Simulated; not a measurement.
The numbers come from plane-wave PAW DFT: r2SCAN, no spin polarisation, 500 eV, 6×6×6 Γ-centred k points, fermi-dirac occupations (width 0.1 eV). Nothing was relaxed.

Computed maps in the lattice plane spanned by b (left to right, 7.08 Å, 21 points from zero) and c (bottom to top, 7.08 Å, 21 points from zero), 60° apart, at height 0.385 along a. The fields are smooth PAW ones with compensation charges, not the true ones near nuclei.

Valence density. Digits on a logarithmic scale: 0 up to 0.03 e/Å³, each further digit a factor of 1.6, 9 from 1.3 e/Å³ up:
```
422357888753234788886
643357888875334688688
754357870786434678668
864346787787543568888
765434688887643456788
654434567887644345667
444334445666544433444
333344444444444444333
112356665444445665432
112357777643446777653
322357888764446888875
532357877876446887787
643356880787545787088
765456788787644688788
765665678887644567888
665676566777644446777
555677655555543334555
334566643333333443333
222455553222234454432
112356664321134566542
212356776531134678764
```

ELF. Ten even steps from '0' (0.00) to '9' (0.87):
```
610379999972016897798
841279845897115893049
982169920399513897007
994138980189721599737
995214898689831269999
885211479999731125888
652111125776521111356
211123321233212332111
000258874211125787510
000379998621136999972
300379988872137988997
720279821686227961389
941159940188415980059
961126994289722798249
962112699899831489989
962222269999831148999
742122125777521113677
321112111233211221123
000122211000012554210
000246664200015899841
100379999730026899986
```

Problem. The cell is ZnCr2S4. Which atoms lie within 0.2 Å of this plane, and where (fractions of b and c)?

Solution. S at (0.38, 0.38), S at (0.87, 0.87), S at (0.38, 0.85), S at (0.85, 0.38). The whole cell:
```xyz
14
Lattice="0.0000 5.0051 5.0051 5.0051 0.0000 5.0051 5.0051 5.0051 0.0000" Properties=species:S:1:pos:R:3 pbc="T T T"
Zn    0.0000    0.0000    0.0000
Zn    2.5026    2.5026    2.5026
Cr    6.2564    6.2564    6.2564
Cr    6.2564    3.7538    3.7538
Cr    3.7538    3.7538    6.2564
Cr    3.7538    6.2564    3.7538
S     3.8529    3.8529    3.8529
S     8.6599    6.3555    6.3555
S     6.1573    6.1573    3.8529
S     6.3555    8.6599    6.3555
S     3.8529    6.1573    6.1573
S     8.6599    8.6599    8.6599
S     6.1573    3.8529    6.1573
S     6.3555    6.3555    8.6599
```

Origin: a known structure type with other elements, at an estimated volume, so it need not be a known compound. Caveats: no spin polarisation, so a magnetic state may lie lower.

Timing: the run behind this (14 atoms in its input) took 3.8 min (wall time) on one thread (processor not recorded). The program was a development build.
